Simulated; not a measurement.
# Ga2PN (ordering on zincblende) by several functionals

All numbers come from an electronic-structure code. Simulation only: non-magnetic, and no claim that this is the phase found in nature.

The cell is an ordered 4-atom cell of Ga2PN on the zincblende lattice (R3m); cell and atoms were relaxed with r2SCAN. The symmetry is R3m (No. 160, trigonal); conventional cell a = 3.522 Å, c = 17.450 Å, 15.63 Å³ an atom. N has 4 Ga at 1.95–2.11 Å; P has 4 Ga at 2.25–2.34 Å; Ga has 3 N at 2.11 Å and 1 P at 2.34 Å; Ga has 1 N at 1.95 Å and 3 P at 2.25 Å.

```cif
data_structure
_symmetry_space_group_name_H-M 'R3m:H'
_symmetry_Int_Tables_number 160
_cell_length_a 3.5224
_cell_length_b 3.5224
_cell_length_c 17.4503
_cell_angle_alpha 90.000
_cell_angle_beta 90.000
_cell_angle_gamma 120.000
_cell_volume 187.51
loop_
_atom_site_label
_atom_site_type_symbol
_atom_site_symmetry_multiplicity
_atom_site_Wyckoff_symbol
_atom_site_fract_x
_atom_site_fract_y
_atom_site_fract_z
_atom_site_occupancy
N1 N 3 a 0.00000 0.00000 0.00071 1
P1 P 3 a 0.33333 0.66667 0.16788 1
Ga1 Ga 3 a 0.33333 0.66667 0.30206 1
Ga2 Ga 3 a 0.00000 0.00000 0.11268 1
```

Relaxed lattice by functional, symmetry kept:
```csv
functional,k mesh,a (Å),c (Å),volume (Å³/atom)
PBE,8×8×8,3.559,17.672,16.15
r2SCAN,8×8×8,3.522,17.450,15.63
```

Gaps on the r2SCAN cell, each the least over its mesh and the special points:
```tsv
level	k mesh	gap (eV)	kind	edges	least direct gap (eV)	rough cost
PBE	8×8×8	none (overlap 0.28)	–	–	–	8 core-seconds
PBE+SOC	8×8×8	none (overlap 0.25)	–	–	–	40 core-seconds
r2SCAN	8×8×8	none (overlap 0.12)	–	–	–	16 core-seconds
```
All runs use a smearing of 0.02 eV.
Wave cutoffs: 420 eV, 500 eV (r2SCAN).
Points off the special ones are mesh points or PBE's searched band edges, reused at the other levels.
Costs come from shared machines and give only the order; PBE's includes the band path.

r2SCAN gives no gap: the lowest nominally empty band dips 0.12 eV below the top of the last filled one (its bottom at L–Γ (0.80 of the way from L), the top at Γ), so the cell is a metal or semimetal at this level. With PBE+SOC the bands overlap by 0.25 eV (counted from 1, band 36 peaks at Γ and band 37 bottoms out at L–Γ (0.80 of the way from L)): no gap.

No level opens a gap, but no hybrid is among them, and semilocal functionals can close a real gap.

Only the levels marked +SOC include spin-orbit coupling.
